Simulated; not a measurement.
Field gradients at the nuclei in Ga2Se3

The cell is an entry of the Crystallography Open Database (COD), ions relaxed with PBE at fixed cell.

```yaml
crystal:
  lattice:
    - [3.33000, -5.82500, 0.00000]
    - [3.33000, 5.82500, 0.00000]
    - [-2.07131, 0.00000, 6.32971]
  atoms:
    - { symbol: Ga, position: [0.21780, 0.72261, 0.99518] }
    - { symbol: Ga, position: [0.72261, 0.21780, 0.49518] }
    - { symbol: Ga, position: [0.58607, 0.41480, 0.99833] }
    - { symbol: Ga, position: [0.41480, 0.58607, 0.49833] }
    - { symbol: Se, position: [0.62417, 0.09658, 0.10601] }
    - { symbol: Se, position: [0.09658, 0.62417, 0.60601] }
    - { symbol: Se, position: [0.24950, 0.40617, 0.11196] }
    - { symbol: Se, position: [0.40617, 0.24950, 0.61196] }
    - { symbol: Se, position: [0.95105, 0.79086, 0.14093] }
    - { symbol: Se, position: [0.79086, 0.95105, 0.64093] }
```

Atoms are numbered from 1 in the order listed; like atoms form one site, named after its first atom.

All values are calculated (DFT, PBE, plane waves and PAW, with spin–orbit coupling, 420 eV cutoff, Γ-centred 8×8×7 k-points, Fermi–Dirac smearing 0.02 eV), not measured.

V_zz is the principal component of the electric field gradient with the largest magnitude, η = (V_xx − V_yy)/V_zz and C_Q = eQV_zz/h. Directions are in the Cartesian axes of the cell vectors above, for the atom listed; none is given where the gradient is under 0.02 or η is above 0.95.

```csv
site,first atom,first shell,V_zz (10²¹ V/m²),η,"direction of V_zz (x, y, z)"
Ga1,1,4 Se at 2.36–2.48 Å,-4.46,0.36,-0.41 0.83 0.38
Ga3,3,4 Se at 2.35–2.47 Å,-5.09,0.18,0.92 -0.03 0.39
Se5,5,3 Ga at 2.47–2.48 Å,-17.44,0.07,-0.46 0.85 0.27
Se7,7,3 Ga at 2.46–2.47 Å,-15.93,0.03,0.96 0.03 0.27
Se9,9,"2 Ga at 2.35–2.36 Å, angle 102°",-33.8,0.37,-0.32 -0.53 0.79
```

At Ga1 and Ga3 V_zz points along its shortest bond, to Se (within 4°) in each case. At Se5 and Se7 V_zz stands upright on the plane through its three neighbours (within 5°) in each case. At Se9 V_zz stands upright on the plane of its two bonds (within 1°).

The run behind this (10 atoms in its input) took 7.8 min (wall time) on 4 threads of AMD EPYC 9R14 (Zen 4), with a peak memory of 8 GiB. Command: `dft run input.yaml --threads 4 --pin off --max-ram 8192MiB --backend cpu --events-out ev --progress --plain --runs-dir out`. The host was shared with other jobs. The program was a development build.
